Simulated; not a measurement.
Al₃BAs₄, ordered on the zincblende lattice (I-42m) with 8 atoms a cell was put through the program (plane waves). The geometry is the r2SCAN minimum.

The cell:
```xyz
8
Lattice="-2.7366 2.7366 5.4322 2.7366 -2.7366 5.4322 2.7366 2.7366 -5.4322" Properties=species:S:1:pos:R:3 pbc="T T T"
B     0.0000    0.0000    0.0000
As    1.2134    1.2134    1.2511
Al    0.0000    2.7366    2.7161
As    1.5232   -1.5232    4.1811
Al    0.0000    0.0000    5.4322
As    1.5232    1.5232    6.6833
Al    2.7366    0.0000    2.7161
As   -1.5232    1.5232    4.1811
```

Main lines of the log:
```
scf.n_extra_bands = 12 over 72 filled bands (N_el = 72.0): the run solves 84 bands
Functional definition: PBE
Crystal: 8 atoms, lattice volume = 162.725 Å³
Basis set: ecut = 420 eV, 3139 PW (Γ)
Bands: 84, of which v1, the nominal top of the filled ones, is band 72 counted from 1 (71 counted from 0)
Symmetry: 8 space group operations + 8 with time reversal
Magnetic group: BNS 121.328 (UNI 988)
k-points: 30 of 216 (time reversal used)
Projection manifold: j_resolved (fully-relativistic pseudo-atomic orbitals)
preconditioner: auto → Resta (q_TF=auto, 2.382 Å⁻¹)  ε∞=4.8  [insulator: Δε(μ)=1.247 eV  σ=0.020 eV  ℏωp=16.5 eV]
Free energy (F): -21195.702500 eV
Fermi energy:    7.949131 eV
--- Per-component energies (eV) ---
  E_band       = -1026.510406
  E_kinetic    = 529.268531
  E_local      = -8264.166308
  E_nonlocal   = -2636.237368
  E_hartree    = 4438.635556
  E_xc         = -467.629775
  E_vxc        = -441.506259
  E_paw        = -8825.935225
  E_vpaw       = 908.860768
  E_ewald      = -5969.637935
--- Forces (eV/Å), atoms counted from 1 ---
  atom   1  B       0.00000      0.00000      0.00000
  atom   2  As    -0.07229    -0.07229    -0.07489
  atom   3  Al      0.00000      0.00000      0.00000
  atom   4  As      0.07229    -0.07229      0.07489
  atom   5  Al      0.00000      0.00000      0.00000
  atom   6  As      0.07229      0.07229    -0.07489
  atom   7  Al      0.00000      0.00000      0.00000
  atom   8  As    -0.07229      0.07229      0.07489
--- Stress (GPa, compression-positive) ---
        1.845979       0.000000       0.000000
        0.000000       1.845979       0.000000
        0.000000       0.000000       1.796754
  P = ⅓ Tr σ = 1.8296 GPa (18.296 kbar)
--- Band table (eV; the first three rows and the last of 30) ---
  k-point 0: bands = […, 5.0360, 5.0360, 7.1372, 7.1372, 7.4128, 7.4128, 7.4713, 7.4713, 8.4259, 8.4259, 8.9261, 8.9261, 9.8808, 9.8808, …]
  k-point 1: bands = […, 5.3524, 5.3692, 5.7914, 5.8244, 6.6239, 6.6786, 7.2909, 7.2973, 8.8666, 8.8784, 10.2488, 10.2586, 10.5609, 10.5731, …]
  k-point 2: bands = […, 5.4100, 5.4705, 5.7945, 5.8369, 6.1438, 6.1566, 6.9367, 6.9390, 9.4221, 9.4233, 10.1441, 10.1486, 10.7002, 10.7041, …]
  k-point 29: bands = […, 5.5785, 5.5785, 5.6630, 5.6630, 6.0241, 6.0241, 6.1555, 6.1555, 8.7344, 8.7344, 8.7353, 8.7353, 9.1674, 9.1674, …]
```

bands.tsv, columns around the gap (it counts bands from 0):
```tsv
# k_distance	band_62	band_63	band_64	band_65	band_66	band_67	band_68	band_69	band_70	band_71	band_72	band_73	band_74	band_75	band_76	band_77	band_78	band_79
# fermi_ev = 7.949131
# [0, 0, 0] at k_distance = 0.000000
# [0, 0, 0.5] at k_distance = 0.811755
# [0.25, 0.25, 0.25] at k_distance = 1.100920
# [0, 0.5, 0] at k_distance = 1.674917
# [0.5, 0.5, -0.5] at k_distance = 2.317638
# [0.3134473893, 0.6865526107, -0.3134473893] at k_distance = 2.745960
# [-0.3134473893, 0.3134473893, 0.3134473893] at k_distance = 3.393534
# [-0.1268947785, 0.1268947785, 0.5] at k_distance = 3.821856
# [0.5, 0.5, -0.1268947785] at k_distance = 4.469430
# levels_relative_to = fermi_ev
0.000	-3.001	-3.001	-2.913	-2.913	-0.812	-0.812	-0.536	-0.536	-0.478	-0.478	0.477	0.477	0.977	0.977	1.932	1.932	2.844	2.844
0.812	-1.952	-1.952	-1.790	-1.790	-1.517	-1.517	-1.399	-1.399	-1.231	-1.231	0.821	0.821	1.788	1.788	2.165	2.165	3.063	3.063
1.101	-2.783	-2.783	-1.894	-1.894	-1.868	-1.868	-1.494	-1.494	-1.261	-1.261	1.462	1.462	1.650	1.650	2.806	2.806	2.811	2.811
1.675	-2.767	-2.767	-2.623	-2.623	-2.507	-2.507	-1.846	-1.846	-1.637	-1.637	2.274	2.274	2.604	2.604	2.967	2.967	3.003	3.003
2.318	-2.873	-2.873	-2.371	-2.371	-2.286	-2.286	-1.925	-1.925	-1.794	-1.794	0.785	0.785	0.786	0.786	1.218	1.218	1.536	1.536
2.746	-3.398	-3.377	-2.604	-2.560	-2.469	-2.428	-1.721	-1.716	-1.420	-1.382	1.112	1.118	2.350	2.351	2.697	2.698	2.977	2.992
3.394	-3.398	-3.377	-2.604	-2.560	-2.469	-2.428	-1.721	-1.716	-1.420	-1.382	1.112	1.118	2.350	2.351	2.697	2.698	2.977	2.992
3.822	-2.143	-2.101	-1.998	-1.974	-1.916	-1.898	-1.632	-1.624	-1.377	-1.375	1.158	1.169	2.175	2.201	2.715	2.718	3.143	3.238
4.469	-2.143	-2.101	-1.998	-1.974	-1.916	-1.898	-1.632	-1.624	-1.377	-1.375	1.158	1.169	2.175	2.201	2.715	2.718	3.143	3.238
```
In order the rows are Γ, X, P, N, M, S, S₀, R, G.

**Question.** Which of these blocks stood in the input: relax, gw, phonons, dielectric, magnetization (spin_orbit)?

**Answer.** magnetization (spin_orbit). A single point prints forces and stress when the output block asks for them.

**Question.** Which k mesh was typed?

**Answer.** 6×6×6, Γ-centred.

**Question.** How were the bands filled?

**Answer.** With smearing of width σ = 0.02 eV (Fermi-Dirac in this run).

Run as `dft run input.yaml --threads 4 --pin off --max-ram 6451MiB --backend cpu --events-out ev --progress --plain --runs-dir out`. Wall time 43 s on 4 threads of Arm Neoverse V2, with other jobs on the host; peak host memory 1.7 GiB.

These are computed values for a non-magnetic cell that may be hypothetical; none is a measurement.
